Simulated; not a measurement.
Two free-standing sheets computed with a PAW code: MgCl₂ (1T monolayer, relaxed with r2SCAN, a = 3.640 Å); PbF₂ (2H monolayer, relaxed with r2SCAN, a = 3.698 Å). These are one-electron levels of isolated sheets against the vacuum level; interface dipoles and quasiparticle corrections are left out. Simulated, non-magnetic, generated structures, which need not be known phases.

```tsv
level	MgCl2 valence top (eV)	MgCl2 conduction bottom (eV)	PbF2 valence top (eV)	PbF2 conduction bottom (eV)
PBE	-8.26	-2.17	-7.87	-4.33
r2SCAN	-8.67	-1.63	-8.19	-4.31
HSE06	-9.23	-1.75	-8.80	-4.17
PBE0	-9.62	-1.42	-9.18	-3.83
```

Work out the band offsets of the pair with HSE06.
Valence offset: -8.80 − (-9.23) = 0.43 eV, with PbF₂ on top. Conduction offset: |-1.75 − (-4.17)| = 2.42 eV, with PbF₂ lower.

Which type of alignment is that, and where do carriers collect?
Type I: both edges of PbF₂ lie inside the gap of MgCl₂, so electrons and holes collect in PbF₂. All levels in the table give this type.

What is the lattice mismatch?
(3.698 − 3.640)/3.640 = +1.6 %, so a stack forms a moiré pattern or strains both layers.

Do the edges of MgCl₂ straddle the water redox levels at pH 0, −4.44 and −5.67 eV?
The conduction bottom, -1.75 eV, lies 2.69 eV above H⁺/H₂, and the valence top, -9.23 eV, 3.56 eV below O₂/H₂O: yes, before overpotentials and solvation.

Spin-orbit coupling is left out; in compounds of Pb, Bi, Tl or Hg it can lower a gap by up to about 1 eV, split its edges or invert the bands.

The meshes of the hybrids are coarse, so their gaps aren't converged to the digits shown.

Cost: 12 timed runs behind this (inputs of 3 atoms) took 4.2 to 37 s of wall time each (median 14 s), on 2 threads of AMD EPYC 7R13 (Zen 3), plus one NVIDIA H100 GPU for 8 of the runs. Of these: PBE band structure (2 runs), 4.2 to 8.5 s each on 2 threads; PBE0 single point (2 runs), 21 to 37 s each on one NVIDIA H100 GPU, with 2 threads. This isn't a like-for-like benchmark. The hosts were shared, so the times are rough. The program was a development build.
